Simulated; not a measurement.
Structure relaxation of Cs₃Os

These are results of an electronic-structure code, DFT PBE, scalar-relativistic, plane waves, PAW, not measurements. Cutoff 420 eV, Γ-centred k mesh, Gaussian smearing, no spin polarisation in the final step.

Cs₃Os was placed on the anti-ReO3 structure type (Pm-3m, No. 221), with Os in place of Re, Cs in place of O, at a guessed volume.

```xyz
4
Lattice="5.7396 0.0000 0.0000 0.0000 5.7396 0.0000 0.0000 0.0000 5.7396" Properties=species:S:1:pos:R:3 pbc="T T T"
Cs    2.8698    0.0000    0.0000
Cs    0.0000    2.8698    0.0000
Cs    0.0000    0.0000    2.8698
Os    0.0000    0.0000    0.0000
```

Cell and atoms relax at zero pressure; the relaxation can't lower the symmetry of the start.

Formation energies are uncorrected and refer to the elements' standard structures at the same level.

(1) What does it relax into?

(2) What are its volume, energy, density and gap?

Results:

(1) It keeps Pm-3m (No. 221). The result has the ReO3 structure. Conventional cell: a = 6.334 Å. Cs has 2 Os at 3.17 Å; Os is coordinated by 6 Cs at 3.17 Å.

Space group Pm-3m (No. 221). a = 6.334 Å, b = 6.334 Å, c = 6.334 Å, α = 90.00°, β = 90.00°, γ = 90.00°
| atom | site | symmetry | x | y | z |
| --- | --- | --- | --- | --- | --- |
| Cs | 3d | 4/mm.m | 0.5000 | 0.0000 | 0.0000 |
| Os | 1a | m-3m | 0.0000 | 0.0000 | 0.0000 |

(2) The volume per atom is 63.53 Å³. The density is 3.85 g/cm³, the energy over the elements is 1.30 eV/atom and the gap on the 8×8×8 mesh is 0 eV (a metal).

The final run used a 8×8×8 mesh on its 4-atom cell and 0.10 eV smearing. The k mesh leaves about 4 meV/atom of noise in metals. Spin–orbit coupling is left out. A structure relaxed within its symmetry needn't be a true minimum. The steps took about 70 core-seconds in all.

Cost: 3 runs of about 1.2 core-minutes in all, on Intel Xeon 6975P-C (Granite Rapids) (shared hosts).